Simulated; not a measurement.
## Energies and gaps of 2 cells of CaI2

2 cells of CaI2 were relaxed with r2SCAN. All cells are spin-unpolarised, without nuclear motion, and some may be hypothetical.

- 1T monolayer: the sheet's in-plane cell has a = 4.518 Å, b = 4.518 Å (γ = 120.0°), and its outermost atoms lie 3.52 Å apart along the normal. Ca has 6 I at 3.15 Å; I has 3 Ca at 3.15 Å.
- 2H monolayer: in-plane lattice: a = 4.360 Å, b = 4.360 Å, γ = 120.0°; thickness between the outer nuclei 3.88 Å. Around Ca lie 6 I at 3.18 Å; around I lie 3 Ca at 3.18 Å.

Energies are counted from the lowest cell, each relaxed with the functional named (k spacing about 0.3 1/Å); gaps are on the r2SCAN cells (d direct, i indirect).
```
   structure  a (Å)  thickness (Å)  E, r2SCAN (meV/atom)  E, PBEsol (meV/atom)  E, LDA (meV/atom)  E, PBE (meV/atom)   gap, PBE (eV)  gap, r2SCAN (eV)  gap, HSE06 (eV)  gap, PBE0 (eV)
1T monolayer  4.518           3.52                     0                     0                  0                  0  3.90 i (Γ → M)    4.41 i (Γ → M)   5.05 i (Γ → M)  5.77 i (Γ → M)
2H monolayer  4.360           3.88                   120                   100                 99                107  3.30 i (Γ → M)    3.71 i (Γ → M)   4.31 i (Γ → M)  5.01 i (Γ → M)
```

Among these cells the lowest with r2SCAN is 1T monolayer, 120 meV an atom below the next, 2H monolayer. Other structures, not computed here, could lie lower. PBEsol, LDA, PBE agree on the lowest cell.

Against 1T monolayer (HSE06 gap 5.05 eV): 2H monolayer -0.74 eV at -6.9 % area.

Spin-orbit coupling is left out, which matters wherever the heavy atoms make up the band edges.

The meshes of the hybrids are coarse, so their gaps aren't converged to the digits shown.

Run times: 16 timed runs behind this (inputs of 3 atoms) took 7.1 to 53 s of wall time each (median 17 s), on 2 threads of AMD EPYC 7R13 (Zen 3), plus one NVIDIA H100 GPU for 12 of the runs. Of these: PBE band structure (2 runs), 7.1 to 16 s each on 2 threads; HSE06 single point (2 runs), 50 to 53 s each on one NVIDIA H100 GPU, with 2 threads. This isn't a like-for-like benchmark. The hosts were shared, so the times are rough. The program was a development build.
